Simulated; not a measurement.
# SiS2: the cost of one run

Method: DFT PBE+D3(BJ), scalar-relativistic, plane waves, PAW.

## (1) The structure to begin with

It takes space group Fm-3m (No. 225, cubic). Conventional cell: a = 5.328 Å, b = 5.328 Å, c = 5.328 Å, α = 90.00°, β = 90.00°, γ = 90.00°. Si (site symmetry m-3m) is surrounded by 8 S at 2.31 Å. Around S (site symmetry -43m) lie 4 Si at 2.31 Å.

Structure file:

```cif
data_structure
_symmetry_space_group_name_H-M 'Fm-3m'
_symmetry_Int_Tables_number 225
_cell_length_a 5.3283
_cell_length_b 5.3283
_cell_length_c 5.3283
_cell_angle_alpha 90.000
_cell_angle_beta 90.000
_cell_angle_gamma 90.000
_cell_volume 151.27
loop_
_atom_site_label
_atom_site_type_symbol
_atom_site_symmetry_multiplicity
_atom_site_Wyckoff_symbol
_atom_site_fract_x
_atom_site_fract_y
_atom_site_fract_z
_atom_site_occupancy
Si1 Si 4 a 0.00000 0.00000 0.00000 1
S1 S 8 c 0.25000 0.75000 0.75000 1
```

The cell was made up by rule, so the compound may not exist in this form.

This is a trial structure, the fluorite prototype, and another one may lie lower.

## (2) Coarse point 1 of the search for the rest volume

File input.yaml:

```yaml
crystal:
  lattice:
    - [0.0, 2.6641250821, 2.6641250821]
    - [2.6641250821, 0.0, 2.6641250821]
    - [2.6641250821, 2.6641250821, 0.0]
  atoms:
    - { symbol: Si, position: [0.0, 0.0, 0.0] }
    - { symbol: S, position: [0.25, 0.25, 0.25] }
    - { symbol: S, position: [0.75, 0.75, 0.75] }
basis:
  ecutwfc: 420
kpoints:
  mp_grid: { grid: [6, 6, 6] }
hamiltonian:
  xc: pbe
  dispersion: d3bj
scf:
  occupations: { method: gaussian, width: 0.05 }
output:
  forces: true
  stress: true
  eigenvalues: true
```

Command:

```console
$ dft run input.yaml --threads 1 --pin off --max-ram 2560MiB --backend cpu --events-out ev --progress --plain --runs-dir out
```

Q: Estimate wall time and peak memory on 1 thread of Intel Xeon Platinum 8259CL at 2.50GHz (Skylake/Cascade Lake), shared host.

About 1.1 s, with a peak of 0.41 GiB.
